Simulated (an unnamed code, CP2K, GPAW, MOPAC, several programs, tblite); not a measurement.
## What each method gives for Ga2SbP (ordering on zincblende)

Ga2SbP, ordered on the zincblende lattice (R3m) with 4 atoms a cell, relaxed with r2SCAN in the unnamed code, was computed with several methods. Space group R3m (No. 160), trigonal; a = 4.100 Å, c = 20.136 Å in the conventional setting, 24.43 Å³ an atom. Around P lie 4 Ga at 2.36–2.47 Å; around Sb lie 4 Ga at 2.57–2.65 Å; around Ga lie 3 P at 2.47 Å and 1 Sb at 2.65 Å; around Ga lie 1 P at 2.36 Å and 3 Sb at 2.57 Å. Values at 0 K without nuclear motion; spin polarisation is off, and the phase may be a hypothetical one.

Space group R3m:H (No. 160). a = 4.100 Å, b = 4.100 Å, c = 20.136 Å, α = 90.00°, β = 90.00°, γ = 120.00°

| atom | site | symmetry | x | y | z |
| --- | --- | --- | --- | --- | --- |
| P | 3a | 3m | 0.6667 | 0.3333 | 0.3330 |
| Sb | 3a | 3m | 0.3333 | 0.6667 | 0.1663 |
| Ga | 3a | 3m | 0.3333 | 0.6667 | 0.0347 |
| Ga | 3a | 3m | 0.6667 | 0.3333 | 0.2160 |

Gaps and times are for a single point on this cell; volume and bulk modulus come from each method's own relaxation or energy curve at fixed shape, which is too stiff where a cell has free coordinates or axes. Times are rough, from shared hosts (Arm Neoverse V1), and each method has its own mesh and cell size. A double dagger marks a value from a curve with shape and coordinates held. PM6 (MOPAC) and PM7 (MOPAC): levels, charges or heat of formation failed a check of plausibility, so no values are given. PM6 (MOPAC), PM7 (MOPAC), GFN1-xTB (tblite), GFN2-xTB (tblite) treat a cluster of cells at its zone centre, which samples few k points: where these miss a band edge, the gap comes out too large for that reason alone. Gaps from k meshes are read at a limited set of points (mesh, symmetry points, PBE's band edges), so each method's own least gap may be somewhat smaller. xTB and the PM methods were fitted mostly to molecules, and can miss a solid's gap by electronvolts. Minimal bases can be far off for gaps. d marks a direct gap, i an indirect one (no mark: not told apart), a dash a value that wasn't computed or didn't pass its checks.

```json
{"method": "light PBE (260 eV and a coarse mesh)", "kind": "light plane-wave", "gap (eV)": "overlap 0.03", "own volume (Å³/atom)": "–", "bulk modulus (GPa)": "–", "atoms computed": "4", "processor time": "3.3 s"}
{"method": "PBE/single zeta (GPAW)", "kind": "small basis", "gap (eV)": "0", "own volume (Å³/atom)": "–", "bulk modulus (GPa)": "–", "atoms computed": "4", "processor time": "–"}
{"method": "GFN1-xTB (tblite)", "kind": "tight binding", "gap (eV)": "0", "own volume (Å³/atom)": "26.29‡", "bulk modulus (GPa)": "61‡", "atoms computed": "108", "processor time": "–"}
{"method": "PBE", "kind": "semilocal", "gap (eV)": "overlap 0.08", "own volume (Å³/atom)": "25.28", "bulk modulus (GPa)": "56‡", "atoms computed": "4", "processor time": "24 s"}
{"method": "PM6 (MOPAC)", "kind": "semi-empirical", "gap (eV)": "–", "own volume (Å³/atom)": "–", "bulk modulus (GPa)": "–", "atoms computed": "108", "processor time": "–"}
{"method": "PBE/SZV (CP2K)", "kind": "small basis", "gap (eV)": "0", "own volume (Å³/atom)": "–", "bulk modulus (GPa)": "–", "atoms computed": "4", "processor time": "–"}
{"method": "GFN2-xTB (tblite)", "kind": "tight binding", "gap (eV)": "0.88", "own volume (Å³/atom)": "–", "bulk modulus (GPa)": "–", "atoms computed": "108", "processor time": "–"}
{"method": "PM7 (MOPAC)", "kind": "semi-empirical", "gap (eV)": "–", "own volume (Å³/atom)": "–", "bulk modulus (GPa)": "–", "atoms computed": "108", "processor time": "–"}
{"method": "r2SCAN", "kind": "semilocal", "gap (eV)": "0", "own volume (Å³/atom)": "24.43", "bulk modulus (GPa)": "66‡", "atoms computed": "4", "processor time": "56 s"}
{"method": "PBE/DZVP (CP2K)", "kind": "small basis", "gap (eV)": "overlap 0.07", "own volume (Å³/atom)": "–", "bulk modulus (GPa)": "–", "atoms computed": "4", "processor time": "–"}
```

Volumes against r2SCAN's: PBE +3.5 %.

With PBE and r2SCAN the bands overlap or touch, or nearly. Semilocal functionals can close a real gap, so this doesn't show a metal; small gaps of other methods may in turn close between the points read or with spin-orbit coupling, and the solid may be a semimetal.

Spin-orbit coupling is left out, which matters wherever the heavy atoms make up the band edges.
